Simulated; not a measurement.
# zincblende-structured TiSe

Level of theory: DFT, PBE, scalar-relativistic, collinear spin; plane waves to 420 eV with PAW datasets, 10×10×10 k-mesh, Gaussian smearing of 0.05 eV. The datasets are the program's generated set soft_2.

Space group F-43m (No. 216). a = 5.815 Å, b = 5.815 Å, c = 5.815 Å, α = 90.00°, β = 90.00°, γ = 90.00°
```json
{"atom": "Ti", "site": "4a", "symmetry": "-43m", "x": "0.0000", "y": "0.0000", "z": "0.0000"}
{"atom": "Se", "site": "4d", "symmetry": "-43m", "x": "0.2500", "y": "0.2500", "z": "0.7500"}
```

The start was a prototype's sites filled with these elements. The Crystallography Open Database lists the compound in space groups Pnma, P63/mmc, so this is a trial structure.

Magnetic state: ferromagnetic, site spin moments Ti 1.04 μB.

The cell above was scaled in volume, its shape and atoms being fixed by the lattice's symmetry. Energies are counted from the cell above.

Cell and atoms are those of this level's equilibrium.

```csv
V (Å³/atom),ΔE (meV/atom),P (GPa),largest moment (μB)
23.23,12.2,3.3,0.79
23.60,6.1,2.1,0.82
24.09,1.8,1.1,0.95
24.58,0.0,0.1,1.04
25.07,1.4,-1.1,1.08
25.56,6.2,-1.7,1.18
26.30,14.9,-2.0,1.41
27.04,26.3,-3.1,1.47
```

(1) Can a bulk modulus be trusted from these points?

Answer:

(1) No. A third-order Birch–Murnaghan fit leaves a scatter of 0.27 meV/atom or an implausible B0′ (10.0): the points don't lie on one smooth branch, as happens when the electronic, magnetic or structural state changes along the curve, or when mesh and smearing noise in a metal outweighs the curvature.

The moment grows with the volume: wider spacing narrows the bands, and exchange then polarises them more fully.

The run wasn't fully tested for a lower electronic state. Site moments are of spin, integrated over atomic spheres.

Run times: 8 of the runs behind this (inputs of 2 atoms) took 6.7 to 25 s of wall time each (median 9.8 s), on 2 threads of Arm Neoverse V2. Launch command: `dft run input.yaml --threads 2 --pin off --max-ram 2662MiB --backend cpu --events-out ev --progress --plain --runs-dir out`. The hosts were shared, so the times are rough. The program was a development build.
